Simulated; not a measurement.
# Zr$_{3}$Si (Pm-3m)

Level of theory: DFT PBE, scalar-relativistic, plane waves, PAW.

Cutoff 420 eV; k points 12×12×12 on the computed 4-atom cell (Γ-centred); Gaussian smearing, width 0.10 eV; no spin polarisation.

The structure is relaxed at this level of theory with its symmetry kept, and needn't be the ground state of this composition.

```cif
data_structure
_symmetry_space_group_name_H-M 'Pm-3m'
_symmetry_Int_Tables_number 221
_cell_length_a 4.3085
_cell_length_b 4.3085
_cell_length_c 4.3085
_cell_angle_alpha 90.000
_cell_angle_beta 90.000
_cell_angle_gamma 90.000
_cell_volume 79.98
loop_
_atom_site_label
_atom_site_type_symbol
_atom_site_symmetry_multiplicity
_atom_site_Wyckoff_symbol
_atom_site_fract_x
_atom_site_fract_y
_atom_site_fract_z
_atom_site_occupancy
Zr1 Zr 3 c 0.50000 0.00000 0.50000 1
Si1 Si 1 a 0.00000 0.00000 0.00000 1
```

* Space group: Pm-3m (No. 221)
* Volume per atom: 19.99 Å³
* Formation energy from the elements' standard states (uncorrected): -0.368 eV/atom
* Kohn–Sham band gap: none (metal)
* Density of states at the Fermi level: 3.4 states/eV per cell
* Orbital (Löwdin) character within 0.5 eV of the Fermi level: Zr 4d 83 %, Si 3p 8 %
* Bader charge by site (e): Zr (3 in the cell) 0.56, Si (1 in the cell) -1.68

The cell was found from a structure generator's guess, not taken from experiment. Löwdin shares on free-atom orbitals overweight diffuse shells.

Wall times with 4 atoms in the input, where recorded: PBE cell relaxation, 72 s; PBE single point, 91 s. They ran on one thread of Intel Xeon at 2.5 GHz (Skylake/Cascade Lake). Launch command: `dft run input.yaml --threads 1 --pin off --max-ram 2560MiB --backend cpu --events-out ev --progress --plain --runs-dir out`. The times give a sense of scale, and aren't a controlled comparison. The hosts were shared, and the program was a development build.
